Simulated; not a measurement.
# twin(10-11) boundary in hcp Co with W (substitutional): structure and resistance

Aim: the relaxed structure and the specific resistance of the twin(10-11) boundary in hcp Co with W (substitutional).

Calculated with an electronic-structure code; plane-wave DFT, PBE, PAW files, collinear spin; relaxation of a bicrystal slab with its lowest layers held; PAW set soft_1, in the first sound run; inputs show where later runs differ.

**1. Starting point**

The cell holds 20 atoms: 19 Co and 1 W. Cell: a = 4.796 Å, b = 2.505 Å, c = 28.889 Å, α = 90.0°, β = 90.0°, γ = 74.9°. It derives from Co. built on the (1 0 1) plane; 2 overlapping atoms removed and the grains opened by 0 Å. Vacuum lies along c.

**2. Relaxing the bicrystal**

The boundary is built by mirroring the lower grain in the boundary plane and removing any atoms that overlap; then the W is put in at the boundary. A thin bicrystal slab is relaxed first, with the lowest layers held and the upper grain free to shift and open.

The input, input.yaml:

```yaml
crystal:
  lattice:
    - [4.7957693491, 0.0, 0.0]
    - [0.6544340129, 2.4184179297, 0.0]
    - [0.0, 0.0, 28.8887866852]
  atoms:
    - { symbol: Co, position: [0.6287194994, 0.477306917, 0.1730775354], spin: 2.0 }
    - { symbol: Co, position: [0.0921061869, 0.7456135732, 0.1841352036], spin: 2.0 }
    - { symbol: Co, position: [0.4090396245, 0.0871468544, 0.2394235449], spin: 2.0 }
    - { symbol: Co, position: [0.8724263121, 0.3554535106, 0.2504812132], spin: 2.0 }
    - { symbol: Co, position: [0.1893597497, 0.6969867919, 0.3057695544], spin: 2.0 }
    - { symbol: Co, position: [0.6527464372, 0.965293448, 0.3168272227], spin: 2.0 }
    - { symbol: Co, position: [0.9696798748, 0.3068267293, 0.3721155639], spin: 2.0 }
    - { symbol: Co, position: [0.4330665624, 0.5751333854, 0.3831732322], spin: 2.0 }
    - { symbol: Co, position: [0.75, 0.9166666667, 0.4384615735], spin: 2.0 }
    - { symbol: W, position: [0.2133866875, 0.1849733228, 0.4495192417] }
    - { symbol: Co, position: [0.4330665624, 0.5751333854, 0.5158652512], spin: 2.0 }
    - { symbol: Co, position: [0.9696798748, 0.3068267293, 0.5269229195], spin: 2.0 }
    - { symbol: Co, position: [0.6527464372, 0.965293448, 0.5822112607], spin: 2.0 }
    - { symbol: Co, position: [0.1893597497, 0.6969867919, 0.593268929], spin: 2.0 }
    - { symbol: Co, position: [0.8724263121, 0.3554535106, 0.6485572702], spin: 2.0 }
    - { symbol: Co, position: [0.4090396245, 0.0871468544, 0.6596149385], spin: 2.0 }
    - { symbol: Co, position: [0.0921061869, 0.7456135732, 0.7149032798], spin: 2.0 }
    - { symbol: Co, position: [0.6287194994, 0.477306917, 0.725960948], spin: 2.0 }
    - { symbol: Co, position: [0.3117860617, 0.1357736357, 0.7812492893], spin: 2.0 }
    - { symbol: Co, position: [0.8483993742, 0.8674669796, 0.7923069575], spin: 2.0 }
magnetization:
  spin_polarized: true
kpoints:
  mp_grid: { grid: [10, 10, 1] }
hamiltonian:
  xc: pbe
  pseudopotentials: { kind: paw, paw: { folder: soft_1 } }
scf:
  occupations: { method: fermi_dirac, width: 0.1 }
relax:
  f_tol: 0.03
  max_steps: 80
  constraints: [{ sites: [0, 1, 2, 3] }]
```

On the command line:

```console
dft run input.yaml --threads 4 --pin off --max-ram 15360MiB --backend cpu --events-out ev --progress --plain --runs-dir out
```

Numbers of over 12 decimals in the logs are rounded to 6 here.

Log:

```text
Engine: dft, aarch64-unknown-linux-gnu
Pseudopotentials: kind: paw
Pseudopotential: Co, paw, valence charge 17, recommended cutoff 420 eV (normal), soft_1/Co.paw
Pseudopotential: W, paw, valence charge 14, recommended cutoff 420 eV (normal), soft_1/W.paw
Functional definition: PBE
  parameter kappa = 0.804
  parameter beta = 0.066725
  exchange = pbe_x(kappa = kappa, mu = beta*pi^2/3)
  correlation = pbe_c(beta = beta)
Crystal: 20 atoms, lattice volume = 335.057 Å³
Basis set: ecut = 420 eV, 6471 PW (Γ), exchange–correlation on 72×36×400 points (8 copies of the dense FFT grid, shifted against one another)
Bands: 225, of which v1, the nominal top of the filled ones, is band 169 counted from 1 (168 counted from 0)
Symmetry: 2 space group operations
Space group: Cm (ITA 8), of the structure as read, at distance tolerance 6.9e-5 Å
Magnetic group: BNS 8.32 (UNI 39), of the structure as read, at distance tolerance 6.9e-5 Å
k-points: 31 of 100 (time reversal used)
Non-local potential: Co, projectors of the file, l = 0: 3, l = 1: 2, l = 2: 3, l = 3: 1
Non-local potential: W, projectors of the file, l = 0: 3, l = 1: 2, l = 2: 2, l = 3: 1
PAW form: soft (Blöchl's): semilocal exchange-correlation on the pseudo side does not see the compensation charge
PAW one-centre angular grid: Co, 590 points (default); XC on 64 Gauss nodes
PAW one-centre angular grid: W, 590 points (default); XC on 64 Gauss nodes
Initial density: superposition of atomic densities (neutral atoms: chi_scale 0, normalization atom)
Starting moments: Σ|m| = 38 μB on 19 of 20 sites
Initial wavefunctions: pseudopotential atomic-orbital guess
Functional: x = pbe(κ = 0.804, μ = 0.219515), c = pbe(β = 0.066725)
SCF iter   1: F=—  HF=-107771.417931 eV  |F-HF|=—  |Δ(HF+E_count)|=         —  Δρ=5.08e-2 (↑2.71e-2 ↓5.08e-2)  dr2=5.43e1  dr2_m=1.37e0  M=34.565 μB ∫|m|=36.207 μB  β_m=0.30  ethr=3.10e-3  ⟨swp⟩=6.5  Hψ=54440  notcnv=0  defer=1066
Mixer restart at iter 1: flushing history
preconditioner: auto → LDOS  [metal: Δε(μ)=0.007 eV  Ē_g=7.702 eV  σ=0.100 eV  W_gap=0.02  n_scr=100 (ndim 8)  ℏωp=27.0 eV  f_vac=0.290  D(μ)=21.46/eV (n_scr^D=246)]
spin=Collinear: LDOS preconditioning applied to the charge; magnetization (m = ρ↑ − ρ↓) channel mixes plain (no charge-response kernel on spin).
SCF iter   2: F=—  HF=-107766.032832 eV  |F-HF|=—  |Δ(HF+E_count)|=    5.39e0  Δρ=2.62e-2 (↑2.62e-2 ↓1.69e-2)  dr2=1.43e1  dr2_m=8.16e-1  M=33.894 μB ∫|m|=36.058 μB  β_m=0.31  ethr=3.10e-3  ⟨swp⟩=2.5  Hψ=23103  notcnv=0  defer=1560
SCF iter   3: F=—  HF=-107771.371124 eV  |F-HF|=—  |Δ(HF+E_count)|=    5.34e0  Δρ=1.34e-2 (↑1.34e-2 ↓1.28e-2)  dr2=4.15e0  dr2_m=3.06e-1  M=33.005 μB ∫|m|=35.505 μB  β_m=0.44  ethr=3.10e-3  ⟨swp⟩=2.2  Hψ=16784  notcnv=0  defer=1549
SCF iter   4: F=—  HF=-107776.849829 eV  |F-HF|=—  |Δ(HF+E_count)|=    5.48e0  Δρ=1.01e-2 (↑7.02e-3 ↓1.01e-2)  dr2=1.79e-1  dr2_m=1.88e-1  M=31.543 μB ∫|m|=34.792 μB  β_m=0.72  ethr=1.23e-3  ⟨swp⟩=2.5  Hψ=20275  notcnv=0  defer=1551
SCF iter   5: F=—  HF=-107778.336921 eV  |F-HF|=—  |Δ(HF+E_count)|=         —  Δρ=2.07e-2 (↑7.18e-3 ↓2.07e-2)  dr2=7.28e-1  dr2_m=5.34e-1  M=29.771 μB ∫|m|=33.223 μB  β_m=0.72  ethr=5.31e-5  ⟨swp⟩=2.6  Hψ=28612  notcnv=0  defer=1570
SCF iter   6: F=—  HF=-107778.116217 eV  |F-HF|=—  |Δ(HF+E_count)|=   2.21e-1  Δρ=3.95e-3 (↑3.95e-3 ↓3.69e-3)  dr2=1.38e-1  dr2_m=2.27e-2  M=29.186 μB ∫|m|=32.841 μB  β_m=0.73  ethr=5.31e-5  ⟨swp⟩=2.4  Hψ=26206  notcnv=0  defer=1576
SCF iter   7: F=—  HF=-107778.275015 eV  |F-HF|=—  |Δ(HF+E_count)|=   1.59e-1  Δρ=4.93e-3 (↑4.93e-3 ↓3.58e-3)  dr2=1.60e-1  dr2_m=5.99e-3  M=29.353 μB ∫|m|=32.817 μB  β_m=0.71  ethr=4.09e-5  ⟨swp⟩=2.0  Hψ=27537  notcnv=0  defer=1617
SCF iter   8: F=—  HF=-107778.299122 eV  |F-HF|=—  |Δ(HF+E_count)|=   2.41e-2  Δρ=2.52e-3 (↑2.52e-3 ↓2.14e-3)  dr2=4.58e-2  dr2_m=5.16e-3  M=29.473 μB ∫|m|=32.845 μB  β_m=0.68  ethr=4.09e-5  ⟨swp⟩=2.1  Hψ=23473  notcnv=0  defer=1586
SCF iter   9: F=—  HF=-107778.294173 eV  |F-HF|=—  |Δ(HF+E_count)|=   4.95e-3  Δρ=1.71e-3 (↑1.71e-3 ↓1.15e-3)  dr2=2.82e-2  dr2_m=1.37e-3  M=29.457 μB ∫|m|=32.814 μB  β_m=0.54  ethr=1.36e-5  ⟨swp⟩=2.6  Hψ=26314  notcnv=0  defer=1609
SCF iter  10: F=—  HF=-107778.288931 eV  |F-HF|=—  |Δ(HF+E_count)|=   5.24e-3  Δρ=3.92e-4 (↑3.92e-4 ↓3.61e-4)  dr2=9.79e-4  dr2_m=1.25e-4  M=29.433 μB ∫|m|=32.785 μB  β_m=0.48  ethr=8.38e-6  ⟨swp⟩=2.1  Hψ=20698  notcnv=0  defer=1602
SCF iter  11: F=—  HF=-107778.288776 eV  |F-HF|=—  |Δ(HF+E_count)|=   1.55e-4  Δρ=1.67e-4 (↑1.67e-4 ↓1.32e-4)  dr2=1.54e-4  dr2_m=3.83e-5  M=29.437 μB ∫|m|=32.780 μB  β_m=0.54  ethr=2.91e-7  ⟨swp⟩=2.9  Hψ=23918  notcnv=0  defer=1598
SCF iter  12: F=—  HF=-107778.288829 eV  |F-HF|=—  |Δ(HF+E_count)|=   5.35e-5  Δρ=1.07e-4 (↑1.07e-4 ↓5.94e-5)  dr2=4.79e-5  dr2_m=9.60e-6  M=29.438 μB ∫|m|=32.775 μB  β_m=0.50  ethr=4.58e-8  ⟨swp⟩=2.1  Hψ=23308  notcnv=0  defer=1598
SCF iter  13: F=—  HF=-107778.288826 eV  |F-HF|=—  |Δ(HF+E_count)|=   2.76e-6  Δρ=3.76e-5 (↑3.54e-5 ↓3.76e-5)  dr2=1.62e-5  dr2_m=1.03e-6  M=29.437 μB ∫|m|=32.771 μB  β_m=0.48  ethr=1.42e-8  ⟨swp⟩=2.3  Hψ=22803  notcnv=0  defer=1598
SCF iter  14: F=-107778.288819 eV  HF=-107778.288825 eV  |F-HF|=6.36e-6  |Δ(HF+E_count)|=   1.07e-6  Δρ=1.77e-5 (↑1.16e-5 ↓1.77e-5)  dr2=7.04e-6  dr2_m=1.35e-7  M=29.438 μB ∫|m|=32.771 μB  ethr=4.80e-9  ⟨swp⟩=2.8  Hψ=44961  notcnv=0
SCF 1 converged in 14 iterations: F = -107778.288819 eV  dr2 = 7.04e-6
  greatest PAW one-centre occupation: 1.001 electrons in one spin orbital (limit 2), on the Co atom at site 19 (counted from 0), in its partial waves of l = 1
relax step   1: F+E_penalty+E_count = -107778.28881885 eV  Δ(F+E_penalty+E_count) = +0.000e0 eV  max|allowed force component| = 8.495e-1 eV/Å  Δτ_max = 0.0000 Å  (14 SCF iters, dr2 threshold 2.25e-5 eV, accepted)
Initial density: handed on by an earlier stage of this run
Starting moments: Σ|m| = 38 μB on 19 of 20 sites; this step starts from the density that it was given
Initial wavefunctions: those handed on with the density
iter 1 solved again at ethr=1.01e-4 eV; its pass at ethr=3.10e-3 eV (dr2=3.39e-1 eV) is discarded
SCF iter   1: F=—  HF=-107778.415233 eV  |F-HF|=—  |Δ(HF+E_count)|=         —  Δρ=6.44e-3 (↑6.04e-3 ↓6.44e-3)  dr2=2.93e-1  dr2_m=9.54e-2  M=29.454 μB ∫|m|=32.763 μB  β_m=0.30  ethr=1.01e-4  ⟨swp⟩=2.0  Hψ=51733  notcnv=0  defer=1579
preconditioner: auto → LDOS  [metal: Δε(μ)=0.005 eV  Ē_g=7.612 eV  σ=0.100 eV  W_gap=0.01  n_scr=100 (ndim 8)  ℏωp=27.0 eV  f_vac=0.300  D(μ)=21.70/eV (n_scr^D=254)]
[...]
SCF iter  10: F=-107778.550615 eV  HF=-107778.550625 eV  |F-HF|=9.88e-6  |Δ(HF+E_count)|=   1.06e-7  Δρ=2.69e-5 (↑9.67e-6 ↓2.69e-5)  dr2=1.04e-5  dr2_m=3.57e-7  M=29.492 μB ∫|m|=32.784 μB  ethr=6.89e-10  ⟨swp⟩=1.8  Hψ=43270  notcnv=0
SCF 3 converged in 10 iterations: F = -107778.550615 eV  dr2 = 1.04e-5
relax step   3: F+E_penalty+E_count = -107778.55061472 eV  Δ(F+E_penalty+E_count) = -1.114e-1 eV  max|allowed force component| = 2.092e-1 eV/Å  Δτ_max = 0.1940 Å  (10 SCF iters, dr2 threshold 2.01e-5 eV, accepted)
[...]
relax step   4: F+E_penalty+E_count = -107778.57139943 eV  Δ(F+E_penalty+E_count) = -2.078e-2 eV  max|allowed force component| = 4.167e-2 eV/Å  Δτ_max = 0.0834 Å  (11 SCF iters, dr2 threshold 5.97e-6 eV, accepted)
SCF iter   1: F=—  HF=-107778.569432 eV  |F-HF|=—  |Δ(HF+E_count)|=         —  Δρ=1.37e-3 (↑1.37e-3 ↓1.32e-3)  dr2=2.64e-3  dr2_m=3.95e-3  M=29.480 μB ∫|m|=32.782 μB  β_m=0.65  ethr=1.86e-5  ⟨swp⟩=4.5  Hψ=34281  notcnv=0  defer=1613
preconditioner: auto → LDOS  [metal: Δε(μ)=0.008 eV  Ē_g=7.652 eV  σ=0.100 eV  W_gap=0.02  n_scr=38 (ndim 8)  ℏωp=27.0 eV  f_vac=0.305  D(μ)=21.14/eV (n_scr^D=238)]
spin=Collinear: LDOS preconditioning applied to the charge; magnetization (m = ρ↑ − ρ↓) channel mixes plain (no charge-response kernel on spin).
SCF iter   2: F=—  HF=-107778.571783 eV  |F-HF|=—  |Δ(HF+E_count)|=   2.35e-3  Δρ=4.83e-4 (↑4.83e-4 ↓4.67e-4)  dr2=1.66e-3  dr2_m=5.35e-4  M=29.474 μB ∫|m|=32.777 μB  β_m=0.58  ethr=7.84e-7  ⟨swp⟩=2.3  Hψ=25829  notcnv=0  defer=1613
SCF iter   3: F=—  HF=-107778.572194 eV  |F-HF|=—  |Δ(HF+E_count)|=   4.11e-4  Δρ=3.00e-4 (↑3.00e-4 ↓2.49e-4)  dr2=6.91e-4  dr2_m=1.26e-4  M=29.476 μB ∫|m|=32.779 μB  β_m=0.57  ethr=4.92e-7  ⟨swp⟩=2.0  Hψ=19225  notcnv=0  defer=1613
SCF iter   4: F=—  HF=-107778.572205 eV  |F-HF|=—  |Δ(HF+E_count)|=   1.13e-5  Δρ=1.01e-4 (↑1.01e-4 ↓7.76e-5)  dr2=1.49e-4  dr2_m=7.74e-6  M=29.474 μB ∫|m|=32.777 μB  β_m=0.50  ethr=2.05e-7  ⟨swp⟩=2.5  Hψ=22213  notcnv=0  defer=1613
SCF iter   5: F=—  HF=-107778.572190 eV  |F-HF|=—  |Δ(HF+E_count)|=   1.50e-5  Δρ=2.97e-5 (↑2.91e-5 ↓2.97e-5)  dr2=4.21e-6  dr2_m=1.98e-6  M=29.474 μB ∫|m|=32.777 μB  β_m=0.55  ethr=4.42e-8  ⟨swp⟩=2.3  Hψ=19401  notcnv=0  defer=1613
SCF iter   6: F=—  HF=-107778.572191 eV  |F-HF|=—  |Δ(HF+E_count)|=   1.23e-6  Δρ=2.42e-5 (↑2.42e-5 ↓1.27e-5)  dr2=1.38e-6  dr2_m=7.14e-7  M=29.475 μB ∫|m|=32.778 μB  β_m=0.55  ethr=1.25e-9  ⟨swp⟩=2.9  Hψ=26893  notcnv=0  defer=1613
SCF iter   7: F=—  HF=-107778.572191 eV  |F-HF|=—  |Δ(HF+E_count)|=   2.12e-9  Δρ=8.47e-6 (↑7.15e-6 ↓8.47e-6)  dr2=3.87e-7  dr2_m=1.09e-7  M=29.474 μB ∫|m|=32.778 μB  β_m=0.56  ethr=4.11e-10  ⟨swp⟩=2.5  Hψ=24821  notcnv=0  defer=1613
SCF iter   8: F=—  HF=-107778.572191 eV  |F-HF|=—  |Δ(HF+E_count)|=   5.31e-8  Δρ=3.67e-6 (↑3.65e-6 ↓3.67e-6)  dr2=2.39e-7  dr2_m=1.88e-8  M=29.475 μB ∫|m|=32.778 μB  β_m=0.52  ethr=1.15e-10  ⟨swp⟩=2.9  Hψ=27341  notcnv=0  defer=1613
SCF iter   9: F=—  HF=-107778.572191 eV  |F-HF|=—  |Δ(HF+E_count)|=   2.15e-9  Δρ=1.75e-6 (↑1.52e-6 ↓1.75e-6)  dr2=2.62e-8  dr2_m=5.49e-9  M=29.475 μB ∫|m|=32.778 μB  β_m=0.60  ethr=7.08e-11  ⟨swp⟩=2.4  Hψ=19782  notcnv=0  defer=1613
SCF iter  10: F=-107778.572191 eV  HF=-107778.572191 eV  |F-HF|=3.58e-8  |Δ(HF+E_count)|=   5.21e-9  Δρ=2.19e-6 (↑1.03e-6 ↓2.19e-6)  dr2=4.12e-8  dr2_m=2.35e-9  M=29.475 μB ∫|m|=32.778 μB  ethr=7.77e-12  ⟨swp⟩=2.0  Hψ=46829  notcnv=0
SCF 5 converged in 10 iterations: F = -107778.572191 eV  dr2 = 4.12e-8
relax step   5: F+E_penalty+E_count = -107778.57219135 eV  Δ(F+E_penalty+E_count) = -7.919e-4 eV  max|allowed force component| = 4.997e-3 eV/Å  Δτ_max = 0.0226 Å  (10 SCF iters, accepted)
SCF converged after 10 iterations
Magnetization: 29.4747 μB (183.2374 up, 153.7626 down)
Absolute magnetization: 32.8078 μB (∫|ρ↑−ρ↓|, with the PAW one-centre terms)
Spin contamination: 0.6472 ħ² per cell (⟨S²⟩ above its minimum at these occupations)
Per-site moments (μB) at R_I (Å): [(1.889833, 1.033141), (1.824797, 1.033141), (1.733384, 1.012585), (1.747358, 1.022786), (1.712104, 1.017556), (1.677583, 1.012585), (1.396234, 0.993266), (1.321598, 0.993266), (1.002860, 1.004857), (-0.152367, 1.004857), (1.326736, 0.992552), (1.387283, 0.992552), (1.686753, 1.007778), (1.702787, 1.018195), (1.702017, 1.020510), (1.713741, 1.007778), (1.732682, 0.990103), (1.711117, 1.011546), (1.806400, 1.011546), (1.859240, 0.990103)]
Free energy (F): -107778.572191 eV
Harris-Foulkes:  -107778.572191 eV  (|F-HF|=3.58e-8)
Internal energy: -107777.864953 eV  (E = F + TS)
E sigma→0 (E₀):  -107778.218572 eV
Entropy (-TS):   -0.707238 eV (-35.362 meV/atom)
Fermi energy:    11.039386 eV
--- Per-component energies (eV) ---
  E_band       = -7339.875332
  E_kinetic    = 5961.779354
  E_local      = -510469.137374  (includes V_loc(G=0)·N_el)
  E_nonlocal   = 8237.237094
  E_hartree    = 251056.474042
  E_xc         = -2013.192578
  E_vxc        = -2477.274223  (∫ρ·V_xc dr)
  E_paw        = -38444.272808  (= ΣΔE_a)
  E_vpaw       = -10705.500474  (= ΣTr[D̂ρ^β])
  E_aug_tail   = 0.000040  (compensation charges beyond the density's cutoff)
  E_ewald      = 177893.247278
  E_smearing   = -0.707238  (= −TS)
  E_closure    = -0.000000  (closes the sum)
  Σ components = -107778.572191   (vs F -107778.572191, Δ=0.00e0)
--- Forces (eV/Å), atoms counted from 1 ---
  atom   1  Co    -0.03673143     0.00993968     0.45941914
  atom   2  Co     0.11045320    -0.02988910     0.25181657
  atom   3  Co    -0.04053585     0.01096917    -0.31106783
  atom   4  Co    -0.00944696     0.00255639    -0.39739024
  atom   5  Co    -0.00320849     0.00086823    -0.00406543
  atom   6  Co     0.00183014    -0.00049524    -0.00439045
  atom   7  Co    -0.00186228     0.00050394    -0.00129432
  atom   8  Co    -0.00014049     0.00003802    -0.00141919
  atom   9  Co    -0.00110017     0.00029771     0.00177249
  atom  10  W      0.00009719    -0.00002630     0.00307483
  atom  11  Co    -0.00172443     0.00046664     0.00192925
  atom  12  Co    -0.00241109     0.00065245     0.00499702
  atom  13  Co    -0.00189834     0.00051370    -0.00288265
  atom  14  Co    -0.00018172     0.00004917     0.00173791
  atom  15  Co    -0.00076974     0.00020829    -0.00057889
  atom  16  Co    -0.00335204     0.00090708    -0.00050301
  atom  17  Co    -0.00328584     0.00088916    -0.00053848
  atom  18  Co    -0.00116415     0.00031502    -0.00214900
  atom  19  Co    -0.00196583     0.00053196     0.00124910
  atom  20  Co    -0.00259737     0.00070286     0.00027175
  max |Σ_I F_I| component: 1.14e-5 eV/Å
--- Relaxed structure (5 steps of the walk, 5 accepted, 0 SCFs on fresh bases) ---
  F+E_penalty+E_count = -107778.57219135 eV   max|allowed force component| = 4.997e-3 eV/Å
  atoms:
    - { symbol: Co, position: [0.628719, 0.477307, 0.173078] }
    - { symbol: Co, position: [0.092106, 0.745614, 0.184135] }
    - { symbol: Co, position: [0.409040, 0.087147, 0.239424] }
    - { symbol: Co, position: [0.8724263121, 0.355454, 0.2504812132] }
    - { symbol: Co, position: [0.186822, 0.698256, 0.305926] }
    - { symbol: Co, position: [0.648268, 0.967533, 0.315257] }
    - { symbol: Co, position: [0.957868, 0.312733, 0.371050] }
    - { symbol: Co, position: [0.441392, 0.570971, 0.380941] }
    - { symbol: Co, position: [0.718106, 0.932613, 0.446898] }
    - { symbol: W, position: [0.191892, 0.195721, 0.447284] }
    - { symbol: Co, position: [0.445307, 0.569013, 0.513333] }
    - { symbol: Co, position: [0.961221, 0.311056, 0.523468] }
    - { symbol: Co, position: [0.653344, 0.964995, 0.579159] }
    - { symbol: Co, position: [0.191599, 0.695867, 0.588484] }
    - { symbol: Co, position: [0.879699, 0.351817, 0.644032] }
    - { symbol: Co, position: [0.415912, 0.083710, 0.654686] }
    - { symbol: Co, position: [0.101481, 0.740926, 0.710055] }
    - { symbol: Co, position: [0.638277, 0.472528, 0.720433] }
    - { symbol: Co, position: [0.330734, 0.126300, 0.774252] }
    - { symbol: Co, position: [0.863979, 0.859677, 0.783912] }
```

Elapsed: 23 min, on 4 threads of Arm Neoverse V1, shared host; peak memory 4 GiB.

The steps of the relaxation:

| step | energy less that of the first step (eV) | largest force component (eV/Å) |
| --- | --- | --- |
| 1 | 0.0000 | 0.8495 |
| 2 | -0.1504 | 0.5667 |
| 3 | -0.2618 | 0.2092 |
| 4 | -0.2826 | 0.0417 |
| 5 | -0.2834 | 0.0050 |

The run keeps the 2 symmetry operations that it works with, so distortions that break them were not tested.

The atoms that moved most (Å):

| atom | dx | dy | dz | length |
| --- | --- | --- | --- | --- |
| Co9 | -0.143 | 0.039 | 0.244 | 0.285 |
| Co20 | 0.070 | -0.019 | -0.243 | 0.253 |
| Co19 | 0.085 | -0.023 | -0.202 | 0.220 |
| Co18 | 0.043 | -0.012 | -0.160 | 0.166 |
| Co17 | 0.042 | -0.011 | -0.140 | 0.147 |
| Co16 | 0.031 | -0.008 | -0.142 | 0.146 |
| Co14 | 0.010 | -0.003 | -0.138 | 0.139 |
| Co15 | 0.032 | -0.009 | -0.131 | 0.135 |

Numbers from this step:

- free energy: -107778.5722 eV
- energy at zero smearing: -107778.2186 eV
- Fermi energy: 11.04 eV
- magnetization: 29.47 μB
- absolute magnetization: 32.81 μB

The largest force component on a free atom ends at 0.0050 eV/Å, under the tolerance of 0.03, after 5 steps.

[end of part 1 of 2]

[Logs are printed without paths, hosts, clocks, repeated set-up lines and the standing remarks that a program may print on its own settings, such as how far it seeks lower states.]

[Hosts, paths, dates, database ids (printed as entryN), source tags and the programs' standing remarks are cut or masked in the printed files.]
